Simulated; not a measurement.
The elements of this relaxed trial sheet are hidden behind letters. This is a two-dimensional sheet: the third axis spans vacuum and isn't periodic.

```
lattice vectors (Å)
   3.2373    0.0000    0.0000
  -1.6187    2.8036    0.0000
   0.0000    0.0000   31.8985
fractional positions
X 0.0000 0.0000 0.2978
Z 0.6667 0.3333 0.2353
Z 0.3333 0.6667 0.3604
Q 0.3333 0.6667 0.3300
Q 0.6667 0.3333 0.2656
```

All numbers below come from DFT PBE, scalar-relativistic, plane waves, PAW. The final run on the 5-atom cell used 420 eV, a Γ-centred 12×12×1 mesh, 0.02 eV smearing and no spin polarisation.

| Property | Result |
| --- | --- |
| Layer group | p-3m1 (No. 72) |
| In-plane cell | a = 3.237 Å, b = 3.237 Å, γ = 120.0° |
| Area per atom | 1.82 Å² |
| Thickness between the outermost nuclei | 3.99 Å |
| Formation energy | −1.102 eV/atom |
| Gap on the 12×12×1 mesh of the 5-atom cell | 2.37 eV |

Energies are uncorrected and count from the elements' standard states at the same level.

Question: X is a d-block element of period 4, Z is an s-block element of period 1 and Q is a p-block element of period 2. Which elements are they?

Answer: X = Zn, Z = H, Q = O, so the formula is ZnH2O2. Zn at height 2.00 Å has 6 O at 2.13 Å; H at height 0.00 Å has 1 O at 0.97 Å; O at height 3.02 Å has 1 H at 0.97 Å. Other elements may fit the hints; this set was computed.

Kohn–Sham gaps at this level usually fall short of measured ones. A structure relaxed within its symmetry needn't be a true minimum.

Wall time of the runs with 5 atoms in the input, where recorded: PBE single point, 3.9 s; PBE cell relaxation (2 runs), 16 to 48 s each. They ran on one thread of Intel Xeon Platinum 8259CL (Skylake/Cascade Lake). Launch command: `dft run input.yaml --threads 1 --pin off --max-ram 2048MiB --backend cpu --events-out ev --progress --plain --runs-dir out`. Each time covers all that its run computed. The hosts were shared with other jobs. The program was a development build.
